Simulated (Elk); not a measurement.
## A metal with nuclear charge 21.00 (Sc)

Elk 11.2.3 (with local patches), all-electron APW+lo, PBE, scalar-relativistic bands, R·Kmax = 7.5, lmax = 8, energies extrapolated to zero smearing, Fermi–Dirac smearing of 0.082 eV, spheres of 2.60 bohr, meshes bcc 15×15×15, fcc 14×14×14, hcp 14×14×7; all structures at 24.73 Å³/atom, hcp at c/a = 1.62. For eight real non-magnetic metals such differences agreed with a second LAPW code within 2 meV/atom on the same meshes, but the meshes themselves leave up to 10 meV/atom. N(EF) comes from the interpolated density of states. The volume was set, not relaxed.

Problem. Which structure is lowest at this volume?

Solution. hcp, 42 meV/atom below fcc:

```
structure  E − E(bcc, no spin) (meV/atom)  N(EF), interpolated DOS (states/eV/atom)
      bcc                             0.0                                      2.49
      fcc                           -55.8                                      2.01
      hcp                           -98.0                                      2.02
```

Run times: 3 timed runs behind this took 9.8 to 23 s of wall time each, on one thread of Arm Neoverse V1. Launch command: `OMP_NUM_THREADS=1 elk`. The hosts were shared with other jobs, which can slow a run.
